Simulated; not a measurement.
ScB3N4, ordered on the wurtzite lattice with 8 atoms a cell (no longer in that coordination), 8 atoms and 40 valence electrons in a cell of about 65 Å³, was run 7 times in a PAW code, each time on 4 threads of Intel(R) Xeon(R) Platinum 8488C (Sapphire Rapids) (shared host). The times are single readings and vary with the host's load.

```
                   run  k mesh  irreducible k  cutoff (eV)  plane waves  bands  SCF iterations  wall time  peak host memory (GiB)
       relaxation, PBE   6×8×6            100          420         1305     28             156       63 s                    0.54
    relaxation, r2SCAN   6×8×4             70          500         1647     28              47       34 s                    0.61
            bands, PBE  6×10×6            120          420         1289     26               6        5 s                    0.52
  single point, r2SCAN  6×10×6            120          500         1647     26               9      9.8 s                    0.67
   single point, HSE06   4×6×4             40          420         1289     26              18       74 s                     2.1
field response, r2SCAN   6×8×4            100          500         1647     28              15       77 s                     1.7
    single point, PBE0   4×6×4             40          420         1289     26              21       74 s                     2.1
```

The slowest run (field response, r2SCAN) took about 15 times as long as the quickest (bands, PBE).
